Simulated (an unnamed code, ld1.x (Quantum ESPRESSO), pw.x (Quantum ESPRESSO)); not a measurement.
**From atom to crystal: TM potential for Ti (Z = 22)**

| Item | Value |
| --- | --- |
| Element | Ti (Z = 22) |
| Generator | ld1.x (Quantum ESPRESSO) 7.5 |
| Type | norm-conserving Troullier–Martins (Kleinman–Bylander form) |
| Functional | LDA (PW92) |
| Relativity | scalar-relativistic |
| Frozen core | [Ar] |
| Valence charge | 4 |
| Reference configuration | 3d2 4s2 4p0 |
| Partial waves | 4s (bound): rc 2.70 bohr; 3d (bound): rc 2.60 bohr; 4p (bound, empty): rc 3.30 bohr |
| Local potential | the p channel |
| Core correction | Bessel-smoothed model core inside 2.40 bohr |

Atomic tests: cutoffs needed: 35 Ry and 40 Ry (the cutoffs (Ry, on a coarse ladder) from which the occupation-weighted sum of valence levels, in a spherical-Bessel basis at the reference potential, stays within 10 and 1 mRy of its value at 400 Ry); ghost test: no extra level below or beside the all-electron valence levels (s, d, p, f tested) (spherical-Bessel basis up to 400 Ry, 20 bohr box); largest excitation error: +435 meV (all-electron minus pseudo) for 3d1 4s2 4p0, out of 7 test configurations.

Crystal test: fcc Ti in pw.x 7.5, no spin, 14³ k-points, Fermi–Dirac smearing 0.01 Ry, cutoffs 50/200 Ry. The reference is all-electron LAPW (unnamed code) with the same functional, mesh and smearing; V0 and B0 come from Birch–Murnaghan fits to the pressures at five volumes. Errors are pseudo minus all-electron; Δ is the rms difference of the E(V) curves that follow from these fits, minima aligned, over ±6 % about the mean V0. Mesh and smearing are coarse, so the numbers serve the comparison and aren't converged zero-temperature values; the lattice is a test structure that the element need not adopt.

```json
{"V (Å³/atom)": "15.284", "P all-electron (GPa)": "6.79", "P pseudo (GPa)": "28.21"}
{"V (Å³/atom)": "15.686", "P all-electron (GPa)": "3.24", "P pseudo (GPa)": "22.88"}
{"V (Å³/atom)": "16.088", "P all-electron (GPa)": "0.06", "P pseudo (GPa)": "18.07"}
{"V (Å³/atom)": "16.490", "P all-electron (GPa)": "-2.79", "P pseudo (GPa)": "13.74"}
{"V (Å³/atom)": "16.892", "P all-electron (GPa)": "-5.35", "P pseudo (GPa)": "9.85"}
```

All-electron: a0 = 4.008 Å (V0 = 16.10 Å³/atom), B0 = 120.2 GPa.

Pseudopotential: mean pressure error (GPa): +18.16. The pressure does not cross zero within the volumes sampled, so no fit is given. The largest radius (3.30 bohr) exceeds half the bond length (2.68 bohr), so the spheres overlap, which is one possible source of error among others. This is a poor potential for the solid. The logarithmic derivative shows an extra or strongly shifted pseudo pole above the reference energy (s near 1.01 Ry).

**Question.** At the middle volume, how do free energy and pressure move when the wave cutoff is lowered (ecutrho kept at four times it)?

**Answer.**

```csv
cutoff (Ry),shift of F (meV/atom),shift of P (GPa)
22,+3707.2,-110.10
30,+374.6,-22.62
40,+8.5,-1.06
```

The run at the middle volume (104 k-points, 6 iterations) took about 6.5 s on one core of a shared host (Intel(R) Xeon(R) Platinum 8375C CPU @ 2.90GHz, 128 threads, 992 GiB, load 103).
